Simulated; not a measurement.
Orderings of NdZrS2 on the rock salt lattice

Computed with DFT PBE, scalar-relativistic, plane waves, PAW, and for the lanthanide a 4f-in-core norm-conserving potential. All cells share a 660 eV cutoff and Γ-centred k meshes spaced about 0.3 Å⁻¹ or finer (0.25 for metals, 2π included). No spin polarisation.

These are static total energies at zero pressure. Each row is a relaxed arrangement of Nd and Zr on shared sites of the rock salt type. The column n gives the unlike atoms among the 12 nearest shared sites, averaged over those sites; energies count from the lowest row.

| row | space group | source | atoms | n (of 12) | V (Å³/atom) | gap on mesh (eV) | ΔE (meV/atom) |
| --- | --- | --- | --- | --- | --- | --- | --- |
| 1 | R-3m (No. 166) | invented | 4 | 6.00 | 20.56 | 0 | 0 |
| 2 | P4/mmm (No. 123) | invented | 4 | 8.00 | 20.89 | 0 | 102 |
| 3 | I4_1/amd (No. 141) | invented | 8 | 8.00 | 20.79 | 0 | ? |

The cell of row 3:

```cif
data_structure
_symmetry_space_group_name_H-M 'I4_1/amd:1'
_symmetry_Int_Tables_number 141
_cell_length_a 5.5146
_cell_length_b 5.5146
_cell_length_c 10.9373
_cell_angle_alpha 90.000
_cell_angle_beta 90.000
_cell_angle_gamma 90.000
_cell_volume 332.61
loop_
_atom_site_label
_atom_site_type_symbol
_atom_site_symmetry_multiplicity
_atom_site_Wyckoff_symbol
_atom_site_fract_x
_atom_site_fract_y
_atom_site_fract_z
_atom_site_occupancy
Nd1 Nd 4 b 0.50000 0.50000 0.00000 1
Zr1 Zr 4 a 0.00000 0.00000 0.00000 1
S1 S 8 e 0.50000 0.50000 0.25976 1
```

**Question.** Estimate the missing energy, and say where the row ranks.

**Answer.** 66 meV/atom, above row 1 and below row 2. The energy rises with n on the whole, though n alone doesn't fix it. Rows 2 and 3 share n and still differ by 36 meV/atom, so farther pairs, strain or a change of electronic state count too. Row 3: Nd has 6 S at 2.76–2.84 Å, 8 Zr at 3.88–3.90 Å and 4 Nd at 3.88 Å; around Zr lie 6 S at 2.63–2.76 Å, 4 Zr at 3.88 Å and 8 Nd at 3.88–3.90 Å; S has 3 Zr at 2.63–2.76 Å and 3 Nd at 2.76–2.84 Å.

In R-3m, P4/mmm an odd number of valence electrons (the lanthanide is held trivalent, its 4f shell in the core) allows no gap without spin; another valence of the lanthanide, a larger cell or a magnetic state could open one. Only small cells were tried; in real samples the shared sites are often disordered. Some types were kept out of the candidates beforehand, so the set may lack a known form.

The lanthanide is trivalent by construction, without f bands, f moments or other valences.

Run times: 13 of the runs behind this (1 unconverged or failed) lasted 49 s to 11 min of wall time each (median 2.5 min), on 1 to 3 threads of Arm Neoverse V1. Among them: PBE cell relaxation (11 runs, 4 to 8 atoms), 49 s to 11 min each on one thread; PBE phonon run, 5.7 min on 3 threads. Launch command of the longest: `dft run input.yaml --threads 1 --pin off --max-ram 2816MiB --backend cpu --events-out ev --progress --plain --runs-dir out`. The times give a sense of scale, and aren't a controlled comparison. The hosts were shared, so the times are rough. The program was a development build.
